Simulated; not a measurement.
Computed with DFT PBE, scalar-relativistic, plane waves, PAW. Settings: cutoff 420 eV, Γ-centred meshes spaced at most about 0.3 Å⁻¹, and about 0.25 Å⁻¹ or finer for metals (2π included), Gaussian smearing. No spin polarisation in the final relaxations.

All energies are static (0 K, no zero-point motion). All come from trial cells, and lower structures may exist.

Task: These unrelaxed guesses for Zn2CdO3 are each relaxed within their symmetry. Order them by the energy at which they end, lowest first.
A.

```xyz
6
Lattice="3.3605 0.0000 0.0000 -1.6803 2.9103 0.0000 0.0000 0.0000 8.2315" Properties=species:S:1:pos:R:3 pbc="T T T"
Zn    0.0000    1.9402    2.7438
Zn    1.6803    0.9701    5.4877
Cd    0.0000    0.0000    0.0000
O     0.0000    1.9402    6.8596
O     1.6803    0.9701    1.3719
O     0.0000    0.0000    4.1158
```

B.

```xyz
6
Lattice="3.3605 0.0000 0.0000 -1.6803 2.9103 0.0000 0.0000 0.0000 8.2315" Properties=species:S:1:pos:R:3 pbc="T T T"
Zn    1.6803    0.9701    2.7438
Zn    0.0000    1.9402    5.4877
Cd    0.0000    0.0000    0.0000
O     0.0000    0.0000    2.0579
O     1.6803    0.9701    4.8017
O     0.0000    1.9402    7.5456
```

C.

```xyz
6
Lattice="-1.6803 1.6803 7.1287 1.6803 -1.6803 7.1287 1.6803 1.6803 -7.1287" Properties=species:S:1:pos:R:3 pbc="T T T"
Zn    0.0000    0.0000    9.5050
Zn    0.0000    0.0000    4.7525
Cd    0.0000    0.0000    0.0000
O     0.0000    0.0000    7.1287
O     0.0000    0.0000   11.8812
O     0.0000    0.0000    2.3762
```

Result: B (ends in P3m1, 0 meV/atom), A (ends in P-3m1, 85 meV/atom), C (ends in I4/mmm, 121 meV/atom).

Cells relaxed within their symmetry can be saddle points. Some types were kept out of the candidates beforehand, so the set may lack a known form.

Run times: 3 of the runs behind this (PBE cell relaxation; inputs of 6 atoms) needed 75 s to 5.6 min of wall time each, on one thread of AMD EPYC (Zen 3). Launch command: `dft run input.yaml --threads 1 --pin off --max-ram 2560MiB --backend cpu --events-out ev --progress --plain --runs-dir out`. The hosts were shared with other jobs. The program was a development build.
